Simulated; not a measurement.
**In2SbAs: balancing the decomposition**

Level of theory: DFT PBE, scalar-relativistic, plane waves, PAW. Settings: cutoff 420 eV, Γ-centred meshes spaced at most about 0.3 Å⁻¹, and about 0.25 Å⁻¹ or finer for metals (2π included), Gaussian smearing. No spin polarisation.

Formation energies are uncorrected and refer to the elements' standard structures at the same level.

These are static total energies at zero pressure. Spin–orbit coupling, which can matter for Sb, is left out. The reference form of As is held partly by dispersion forces, which this level lacks.

A trial structure of In2SbAs (reached from: random cell; relaxed: space group Amm2 (No. 38), a = 3.802 Å, b = 9.907 Å, c = 6.244 Å) has a formation energy of 0.110 eV/atom. At its composition the lowest mixture among the elements and 6 reference phases computed alike (others may be missing) consists of these:

```json
{"phase": "InAs (F-43m)", "source": "Materials Project", "ΔE_f (eV/atom)": "-0.244"}
{"phase": "InSb (F-43m)", "source": "Materials Project", "ΔE_f (eV/atom)": "-0.128"}
```

Question: Write the balanced decomposition and find its energy per atom, per formula unit and per mole of formula units.

Answer: Balancing In, Sb and As gives In2SbAs → InAs + InSb. The left side holds 4 atoms, and the products take 2/4 (InAs) and 2/4 (InSb) of them. The mixture therefore lies at 2/4 × (-0.244) + 2/4 × (-0.128) = -0.186 eV/atom. The reaction energy is -0.186 − (0.110) = -0.296 eV/atom. Times 4 atoms that is -1.184 eV per In2SbAs, and times 96.485 it is -114 kJ per mole of In2SbAs. Decomposition is downhill, so the trial structure is unstable against this mixture.
